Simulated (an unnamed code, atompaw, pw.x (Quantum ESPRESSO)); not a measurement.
## What a changed setting does to a pw.x run (bcc Zr)

Potential: PAW, atompaw 4.2.0.5, PBE; core [Ar] 3d10, reference 4s2 4p6 4d3 5s1 5p0; waves: 4s (bound): rc 2.25 bohr; 5s (bound): rc 2.65 bohr; 4p (bound): rc 1.70 bohr; 5p (bound, empty): rc 2.65 bohr; 4d (bound): rc 2.65 bohr; 4d channel at 0.3 Ry: rc 1.85 bohr; local part: ultrasoft scheme with l = 3 at 0.5 Ry, radius 2.65 bohr; core correction: smooth core density matched at 2.25 bohr; augmentation: besselshape compensation charge, radius 2.40 bohr; PAW radius 2.65 bohr; waves and projectors: custom polynom gramschmidtortho.

The reference run (k-mesh 13³, cutoffs 50/500 Ry, Fermi–Dirac 0.01 Ry, mixing_beta 0.4, conv_thr 1e-9, no spin) gives -0.73 GPa at 23.074 Å³/atom, where all-electron LAPW gives -0.34 GPa. This run, with its own iteration cap, changes electron_maxstep to 2, a wrong or extreme entry chosen on purpose.

```
&control
  calculation='scf', prefix='x', pseudo_dir='./', outdir='./tmp', tstress=.true., disk_io='none'
/
&system
  ibrav=0, nat=1, ntyp=1, ecutwfc=50, ecutrho=500, nbnd=14,
  occupations='smearing', smearing='fd', degauss=0.01
/
&electrons
  conv_thr=1e-09, mixing_beta=0.4, electron_maxstep=2
/
ATOMIC_SPECIES
Zr 1.0 Zr.UPF
CELL_PARAMETERS angstrom
  -1.79344322 1.79344322 1.79344322
  1.79344322 -1.79344322 1.79344322
  1.79344322 1.79344322 -1.79344322
ATOMIC_POSITIONS crystal
Zr 0.0000 0.0000 0.0000
K_POINTS automatic
13 13 13 0 0 0
```

```bash
pw.x < Zr.scf.in > Zr.scf.out
```

Q: How does the run end?

A: It does not reach self-consistency within its iteration cap.

```
Message from routine setup:
     using ibrav=0 with symmetry is DISCOURAGED, use correct ibrav instead
     lattice parameter (alat)  =       5.8701  a.u.
     unit-cell volume          =     155.7111 (a.u.)^3
     number of electrons       =        12.00
     number of Kohn-Sham states=           14
     kinetic-energy cutoff     =      50.0000  Ry
     charge density cutoff     =     500.0000  Ry
     scf convergence threshold =      1.0E-09
     Exchange-correlation= SLA PW PBX PBC
     number of k points=    84  Fermi-Dirac smearing, width (Ry)=  0.0100
     iteration #  1     ecut=    50.00 Ry     beta= 0.40
     total energy              =    -307.21063803 Ry
     estimated scf accuracy    <       0.06245813 Ry
     iteration #  2     ecut=    50.00 Ry     beta= 0.40
     total energy              =    -307.21113944 Ry
     estimated scf accuracy    <       0.01007580 Ry
     convergence NOT achieved after   2 iterations: stopping
     Message from routine punch:
     Nothing written, as per user request (disk_io='none')
```

The run took about 5.5 s on one core of a shared host (AMD EPYC 9R45 96-Core Processor, 96 threads, 376 GiB, load 56).

The version of Quantum ESPRESSO was 7.5.
